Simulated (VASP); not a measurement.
# Ir: convergence, relaxation of the cell

Ir, Fm-3m (no. 225), 1 atom in the cell. PBE with D3(BJ); PAW potentials Ir (PBE set). VASP 6.6.1. The cell is changed on purpose: volume scaled by 0.95.

Wanted: cell volume within 0.2 %; lattice lengths within 0.1 %; shortest distances from each atom, periodic images included within 0.005 Å.

What the run is for: cell.

Caution: the series after EDIFF ran at its loose choice, so their scatter is partly unfinished convergence.

The series start from Plane-wave cutoff (eV): 320; Smearing width (eV): 0.03; k-point mesh: 14 × 14 × 14; Relaxation passes: 2; Ionic threshold (EDIFFG): -0.005; Electronic threshold (eV): 1e-6; Precision mode (PREC): Accurate; Relaxation algorithm: IBRION=2 POTIM=0.5. Each series keeps the choices made before it, and each single choice may use up half of a tolerance. Times cover all steps of a run.

## Plane-wave cutoff (eV)

| Plane-wave cutoff (eV) | Cell volume (Å³) | Lattice lengths, largest deviation against the largest value | Shortest distances from each atom, periodic images included, largest deviation (Å) | Time (s) |
|---|---|---|---|---|
| 210 | 14.03 | 0.39 % | 0.0105 | 33 |
| 240 | 14.18 | 0.032 % | 0.0009 | 34 |
| 270 | 14.17 | 0.074 % | 0.0020 | 34 |
| 320 | 14.16 | 0.075 % | 0.0021 | 39 |
| 370 | 14.19 | 0.015 % | 0.0004 | 66 |
| 440 | 14.19 | 0.0099 % | 0.0003 | 74 |
| 550 | 14.19 | 0.0052 % | 0.0001 | 87 |
| 650 (reference) | 14.2 | 0 % | 0.0000 | 94 |

Chosen: 370, the loosest value from which every tighter one stays within half of the tolerance.

## Smearing width (eV)

| Smearing width (eV) | Cell volume (Å³) | Lattice lengths, largest deviation against the largest value | Shortest distances from each atom, periodic images included, largest deviation (Å) | Time (s) |
|---|---|---|---|---|
| 0.15 | 14.21 | 0.054 % | 0.0015 | 69 |
| 0.1 | 14.2 | 0.02 % | 0.0005 | 67 |
| 0.07 | 14.19 | 0.0092 % | 0.0003 | 70 |
| 0.05 | 14.19 | 0.0044 % | 0.0001 | 66 |
| 0.03 | 14.19 | 0.00074 % | 0.0000 | 66 |
| 0.02 (reference) | 14.19 | 0 % | 0.0000 | 66 |

Chosen: 0.1.

These runs use the 14 × 14 × 14 mesh, and narrower widths need denser meshes.

## k-point mesh

| k-point mesh | Cell volume (Å³) | Lattice lengths, largest deviation against the largest value | Shortest distances from each atom, periodic images included, largest deviation (Å) | Time (s) |
|---|---|---|---|---|
| 5 × 5 × 5 | 14.37 | 0.42 % | 0.0113 | 26 |
| 7 × 7 × 7 | 14.14 | 0.11 % | 0.0029 | 30 |
| 9 × 9 × 9 | 14.17 | 0.044 % | 0.0012 | 36 |
| 11 × 11 × 11 | 14.21 | 0.052 % | 0.0014 | 46 |
| 14 × 14 × 14 | 14.2 | 0.019 % | 0.0005 | 67 |
| 17 × 17 × 17 (reference) | 14.19 | 0 % | 0.0000 | 93 |

Chosen: 14 × 14 × 14.

## Relaxation passes

| Relaxation passes | Cell volume (Å³) | Lattice lengths, largest deviation against the largest value | Shortest distances from each atom, periodic images included, largest deviation (Å) | Time (s) |
|---|---|---|---|---|
| 1 | 14.19 | 0.015 % | 0.0004 | 55 |
| 2 | 14.2 | 0 % | 0.0000 | 67 |
| 3 (reference) | 14.2 | 0 % | 0.0000 | 76 |

Chosen: 1.

## Ionic threshold (EDIFFG)

| Ionic threshold (EDIFFG) | Cell volume (Å³) | Lattice lengths, largest deviation against the largest value | Shortest distances from each atom, periodic images included, largest deviation (Å) |
|---|---|---|---|
| -0.05 | 14.21 | 0.028 % | 0.0008 |
| -0.02 | 14.19 | 0.013 % | 0.0004 |
| -0.01 | 14.19 | 0.0085 % | 0.0002 |
| -0.005 | 14.19 | 0.0048 % | 0.0001 |
| -0.002 (reference) | 14.19 | 0 % | 0.0000 |

Chosen: -0.05.

## Electronic threshold (eV)

| Electronic threshold (eV) | Cell volume (Å³) | Lattice lengths, largest deviation against the largest value | Shortest distances from each atom, periodic images included, largest deviation (Å) | Time (s) |
|---|---|---|---|---|
| 0.0001 | 14.2 | 0.0018 % | 0.0001 | 24 |
| 1e-5 | 14.2 | 0.0018 % | 0.0001 | 25 |
| 1e-6 | 14.21 | 0.0037 % | 0.0001 | 30 |
| 1e-7 (reference) | 14.2 | 0 % | 0.0000 | 30 |

Chosen: 0.0001.

## Precision mode (PREC)

| Precision mode (PREC) | Cell volume (Å³) | Lattice lengths, largest deviation against the largest value | Shortest distances from each atom, periodic images included, largest deviation (Å) | Time (s) |
|---|---|---|---|---|
| Normal | 14.2 | 0.00037 % | 0.0000 | 12 |
| Accurate (reference) | 14.2 | 0 % | 0.0000 | 24 |

Chosen: Normal.

## Relaxation algorithm

| Relaxation algorithm | Cell volume (Å³) | Lattice lengths, largest deviation against the largest value | Shortest distances from each atom, periodic images included, largest deviation (Å) | Time (s) |
|---|---|---|---|---|
| IBRION=2 POTIM=0.5 | 14.2 | 0 % | 0.0000 | 12 |
| IBRION=2 POTIM=0.2 | 14.2 | 0.0033 % | 0.0001 | 10 |
| IBRION=1 POTIM=0.5 | 14.2 | 0.018 % | 0.0005 | 14 |
| IBRION=1 POTIM=0.2 | 14.19 | 0.045 % | 0.0012 | 11 |

Chosen: IBRION=2 POTIM=0.5; no other choice that stays within half of the tolerance saves 30 % of the time.

## All choices together

| Input | Cell volume (Å³) | Lattice lengths, largest deviation against the largest value | Shortest distances from each atom, periodic images included, largest deviation (Å) | Time (s) |
|---|---|---|---|---|
| the program's defaults (naive) | 14.05 | 0.32 % | 0.0087 | 2.9 |
| chosen settings | 14.2 | 0.047 % | 0.0013 | 12 |
| reference settings throughout | 14.18 | 0 % | 0.0000 | 153 |

The tolerance is met.

Values of the reference run: Lattice lengths: 2.717, 2.717, 2.717 Å; Shortest distances from each atom, periodic images included: 2.717, 2.717, 2.717, 2.717 Å.

## The input

INCAR.step1:
```
SYSTEM = Ir
GGA = PE
IVDW = 12
ISMEAR = -1
SIGMA = 0.1
LWAVE = .FALSE.
LCHARG = .FALSE.
NSW = 80
PREC = Normal
LASPH = .TRUE.
LREAL = .FALSE.
ALGO = Normal
EDIFF = 1E-4
NELM = 120
GGA_COMPAT = .FALSE.
IBRION = 2
ISIF = 3
EDIFFG = -0.05
NELMIN = 4
ENCUT = 370
POTIM = 0.5
```

INCAR.step2, as INCAR.step1 but for:
```
- NSW = 80
- IBRION = 2
- ISIF = 3
- EDIFFG = -0.05
- NELMIN = 4
- POTIM = 0.5
+ ISIF = 2
```

KPOINTS:
```
Automatic mesh
0
Gamma
  14 14 14
  0 0 0
```

POSCAR.step1:
```
Ir
1.0
    0.0000000000      1.8831259299      1.8831259299
    1.8831259299      0.0000000000      1.8831259299
    1.8831259299      1.8831259299      0.0000000000
Ir
1
Direct
    0.0000000000      0.0000000000      0.0000000000
```

Commands (each step's output is kept before the next begins):
```
cat potpaw_PBE.64/Ir/POTCAR > POTCAR
cp INCAR.step1 INCAR
cp POSCAR.step1 POSCAR
mpirun -np 1 vasp_std > vasp.out
cp CONTCAR POSCAR
cp INCAR.step2 INCAR
mpirun -np 1 vasp_std > vasp.out
```

The chosen input took VASP 6.6.1 12 s on 1 core (Intel Xeon Platinum 8259CL @ 2.50GHz (Skylake/Cascade Lake)), a shared host.

## An input that fails: cutoff far too low, on coarse grids (PREC = Low)

VASP's message: Orbital orthonormalization failed in the inversion of matrix LAPACK: Routine ZPOTRF failed! kpoint: 1 spin: 1 Possible solutions for this issue are: - Please check whether the atoms are too close to each other. - Decreasing POTIM might help during relaxations or MDs. - Deleting CHGCAR or WAVECAR if incompatible with the structure. - Try calculating without symmetrizing (ISYM = 0 or ISYM = -1). ….

Changes against the starting input:
```
(all steps)
- PREC = Accurate
- NELM = 120
- ENCUT = 320
+ PREC = Low
+ NELM = 93
+ ENCUT = 150
```
